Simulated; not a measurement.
# Structure search for Er3Se

Theory: DFT PBE, scalar-relativistic, plane waves, PAW, and for the lanthanide a 4f-in-core norm-conserving potential. Settings: cutoff 770 eV, Γ-centred meshes spaced at most about 0.3 Å⁻¹, and about 0.25 Å⁻¹ or finer for metals (2π included), Gaussian smearing. No spin polarisation.

The zero of energy is the elements' standard structures at the same level; no fitted shifts are applied.

These are static total energies at zero pressure. Larger cells and other orderings weren't all tried, so the list isn't exhaustive. In P4/mmm, Pm-3m, Fm-3m, P6/mmm at 27.1 Å³/atom, P6/mmm at 39.5 Å³/atom an odd number of valence electrons (the lanthanide is held trivalent, its 4f shell in the core) allows no gap without spin; another valence of the lanthanide, a larger cell or a magnetic state could open one. The reference form of Se is held partly by dispersion forces, which this level lacks.

Invented guesses were relaxed alike, and ends that match in structure were merged. ΔE counts from the first row. Coordination counts Er atoms around Se (those within 1.25 times the shortest such distance or 1.15 times the sum of covalent radii, 1.27 where that leaves under three; a plus sign parts nearer from farther groups). The ends were matched against large subsets of the Crystallography Open Database and the Materials Project, so a missing match doesn't prove that a structure is unreported.

```tsv
#	reached from	type and space group	atoms	Å³/atom	coordination	ΔE (meV/atom)	gap on mesh (eV)	in databases
1	Dy3Mg type (P4/mmm)	P4/mmm (No. 123)	4	26.5	Se 8	0	0.00	no match
2	Zr3Sn type (Pm-3n)	Pm-3n (No. 223)	8	26.4	Se 12	305	0.00	no match
3	HoGa3 type (Pm-3m)	Pm-3m (No. 221)	4	25.1	Se 12	342	0.00	no match
4	RbTl3 type (Fm-3m)	BiF3 (D0_3), Fm-3m (No. 225)	4	26.2	Se 8+6	561	0.00	no match
5	random cell	P6/mmm (No. 191)	4	27.1	Se 12	736	0.00	no match
6	random cell	P6/mmm (No. 191)	4	39.5	Se 2	912	0.00	no match
```

The lowest: Space group P4/mmm (No. 123), tetragonal, a = 3.555 Å, c = 8.383 Å. Around Er on a site of symmetry 4mm lie 4 Se at 3.07 Å and 9 Er at 3.49–3.55 Å; Er on a site of symmetry 4/mmm is surrounded by 12 Er at 3.49–3.55 Å and 2 Se at 4.19 Å; Se is surrounded by 8 Er at 3.07 Å, 4 Se at 3.55 Å and 2 Er at 4.19 Å. Its energy over the elements is −0.68 eV/atom. It lies below the elements, which doesn't yet make it stable against other compounds or structures. An observed structure of this formula, if there is one, may be missing.

```
Er Se
1.0
     3.55492    0.00000    0.00000
     0.00000    3.55492    0.00000
     0.00000    0.00000    8.38343
Er Se
3 1
Cartesian
  1.7775 1.7775 6.6157
  0.0000 0.0000 4.1917
  1.7775 1.7775 1.7677
  0.0000 0.0000 0.0000
```

The second: Space group Pm-3n (No. 223), cubic, a = 5.956 Å. Er is surrounded by 2 Er at 2.98 Å, 4 Se at 3.33 Å and 8 Er at 3.65 Å; Se is surrounded by 12 Er at 3.33 Å. Counting Er atoms around Se, the first has Se 8 and the second has Se 12. Cells relaxed within their symmetry can be saddle points.

```
Er Se
1.0
     5.95634    0.00000    0.00000
     0.00000    5.95634    0.00000
     0.00000    0.00000    5.95634
Er Se
6 2
Cartesian
  1.4891 0.0000 2.9782
  2.9782 4.4673 0.0000
  4.4673 0.0000 2.9782
  2.9782 1.4891 0.0000
  0.0000 2.9782 4.4673
  0.0000 2.9782 1.4891
  0.0000 0.0000 0.0000
  2.9782 2.9782 2.9782
```

Some candidate types were left out of the draw beforehand, so a known form may be missing.

The lanthanide is trivalent by construction, without f bands, f moments or other valences. The reference runs of the other elements, and any phases without the lanthanide, used 420 eV, which shifts energies against them by under 10 meV/atom. The lanthanide's reference is the lowest of its hcp, dhcp and fcc cells.
